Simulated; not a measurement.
# PaC, relaxed from a CuPt-type start to space group Fm-3m (read at 0.02 Å)

Level of theory: DFT, PBE+U (U_eff = 3 eV on Pa 5f), scalar-relativistic, collinear spin; plane waves to 420 eV with PAW datasets, 10×10×10 k-mesh, Gaussian smearing of 0.05 eV; PAW files: the program's generated set soft_2.

```yaml
crystal:
  lattice:
    - [1.80666, 1.04308, 2.95031]
    - [-1.80666, 1.04308, 2.95031]
    - [0.00000, -2.08616, 2.95031]
  atoms:
    - { symbol: Pa, position: [0.50000, 0.50000, 0.50000] }
    - { symbol: C, position: [0.00000, 0.00000, 0.00000] }
```

The structure was built from a prototype; whether the compound forms in it isn't claimed.

Magnetic state: non-magnetic, site spin moments none.

The cell above was scaled in volume, and shape and atoms were relaxed at each volume within its symmetry. Energies are counted from the cell above.

Cell and atoms are those of this level's equilibrium.

```
V (Å³/atom)  ΔE (meV/atom)  P (GPa)
      15.76           33.6     11.9
      16.01           17.4      8.5
      16.35            4.5      4.2
      16.68            0.0      0.0
      17.01              ?        ?
      17.35           15.9     -7.3
      17.85           46.2    -12.0
      18.35           90.0    -15.9
```

(1) Fill in the withheld row.

(2) What do the points give for the equilibrium volume, the bulk modulus and its pressure derivative (third-order Birch–Murnaghan)?

Answers:

(1) ΔE (meV/atom): 4.2, P (GPa): -3.9.

(2) V0 = 16.68 Å³/atom, B0 = 198 GPa, B0′ isn't fixed: the energies give 3.3, and a fit of the pressures differs by over 0.35.

B0·V0 = 197.7 GPa × 16.68 Å³ = 20.58 eV/atom sets the scale: near the minimum ΔE ≈ ½ B0 V0 x², with x = V/V0 − 1, and a pressure of 2.0 GPa squeezes the volume by about 1 %. At the ends of the curve: x = −5.5 % predicts 30.9 meV/atom and the run gives 33.6; x = +10.0 % predicts 103.4 meV/atom and the run gives 90.0. The lopsidedness is anharmonic: atoms resist being pushed together more than being pulled apart.

These numbers lack spin–orbit coupling. The run wasn't fully tested for a lower electronic state. A U this large suits oxides and halides; in a less ionic compound it may overlocalise the f shell and swell the cell. The run is a metal.

Cost: 8 of the runs behind this (inputs of 2 atoms) took 33 to 41 s of wall time each (median 35 s), on 2 threads (processor not recorded). The program was a development build.
